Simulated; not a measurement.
## Na6S2ClO8F: 17O NMR of the central transition

Cell: a structure deposited in the COD, its atoms then relaxed with PBE in this cell.

Space group Fm-3m (No. 225); a = 10.0800 Å.

| site | Wyckoff | site symmetry | x | y | z |
| --- | --- | --- | --- | --- | --- |
| Na | 24e | 4m.m | 0.2234 | 0.5000 | 0.5000 |
| S | 8c | -43m | 0.2500 | 0.2500 | 0.2500 |
| Cl | 4b | m-3m | 0.5000 | 0.5000 | 0.5000 |
| O | 32f | .3m | 0.1643 | 0.1643 | 0.1643 |
| F | 4a | m-3m | 0.0000 | 0.0000 | 0.0000 |

One atom of each set is listed; the run and its k-mesh use a cell of 18 atoms with edges of 7.13, 7.13, 7.13 Å.

Method: Kohn–Sham DFT, r2SCAN, plane waves and PAW, scalar-relativistic, 500 eV cutoff, Γ-centred 4×4×4 k-points, Fermi–Dirac smearing 0.02 eV.

17O has I = 5/2 and Q = -25.58 mb (Pyykkö 2018); at 28.2 T its Larmor frequency is ν₀ = 162.8 MHz. Only the quadrupole interaction is simulated: positions count from each site's isotropic chemical shift, and J coupling is left out, as are shift anisotropy and dipolar coupling, which fast spinning averages.

Simulated pattern of one O site (fast magic-angle spinning, Gaussian broadening 0.2 kHz):

```json
{"offset (kHz)": "-7.200", "height": "0"}
{"offset (kHz)": "-7.031", "height": "0"}
{"offset (kHz)": "-6.862", "height": "3"}
{"offset (kHz)": "-6.693", "height": "4"}
{"offset (kHz)": "-6.524", "height": "5"}
{"offset (kHz)": "-6.355", "height": "4"}
{"offset (kHz)": "-6.186", "height": "5"}
{"offset (kHz)": "-6.017", "height": "5"}
{"offset (kHz)": "-5.847", "height": "5"}
{"offset (kHz)": "-5.678", "height": "5"}
{"offset (kHz)": "-5.509", "height": "5"}
{"offset (kHz)": "-5.340", "height": "5"}
{"offset (kHz)": "-5.171", "height": "5"}
{"offset (kHz)": "-5.002", "height": "6"}
{"offset (kHz)": "-4.833", "height": "6"}
{"offset (kHz)": "-4.663", "height": "6"}
{"offset (kHz)": "-4.494", "height": "13"}
{"offset (kHz)": "-4.325", "height": "66"}
{"offset (kHz)": "-4.156", "height": "72"}
{"offset (kHz)": "-3.987", "height": "50"}
{"offset (kHz)": "-3.818", "height": "42"}
{"offset (kHz)": "-3.649", "height": "37"}
{"offset (kHz)": "-3.480", "height": "36"}
{"offset (kHz)": "-3.310", "height": "34"}
{"offset (kHz)": "-3.141", "height": "33"}
{"offset (kHz)": "-2.972", "height": "33"}
{"offset (kHz)": "-2.803", "height": "32"}
{"offset (kHz)": "-2.634", "height": "32"}
{"offset (kHz)": "-2.465", "height": "33"}
{"offset (kHz)": "-2.296", "height": "34"}
{"offset (kHz)": "-2.127", "height": "35"}
{"offset (kHz)": "-1.957", "height": "37"}
{"offset (kHz)": "-1.788", "height": "40"}
{"offset (kHz)": "-1.619", "height": "44"}
{"offset (kHz)": "-1.450", "height": "51"}
{"offset (kHz)": "-1.281", "height": "65"}
{"offset (kHz)": "-1.112", "height": "100"}
{"offset (kHz)": "-0.943", "height": "67"}
{"offset (kHz)": "-0.774", "height": "4"}
{"offset (kHz)": "-0.604", "height": "0"}
```

Q: Which |C_Q| and η does the pattern imply?

A: The pattern spans 5.92 kHz before broadening and its centre of gravity is at -2.76 kHz, which fixes P_Q; the places of the horns and steps fix η. That gives P_Q = 8.66 MHz, |C_Q| = 8.66 MHz and η = 0.00. The sign of C_Q can't be read from the pattern.

An axis of threefold or higher order runs through O, so V_zz lies along it and η is zero.

The largest force is 0.6 eV/Å, so the atoms aren't at the calculated equilibrium and relaxing them would move these values.

Hardware: 1 thread of Arm Neoverse V2 (aarch64; 8 cores open to the job, memory cap 2.5 GiB, no GPU), a shared host with a load of 0.3 a core. Wall time 29 s, CPU time 29 s, peak memory 1.3 GiB.
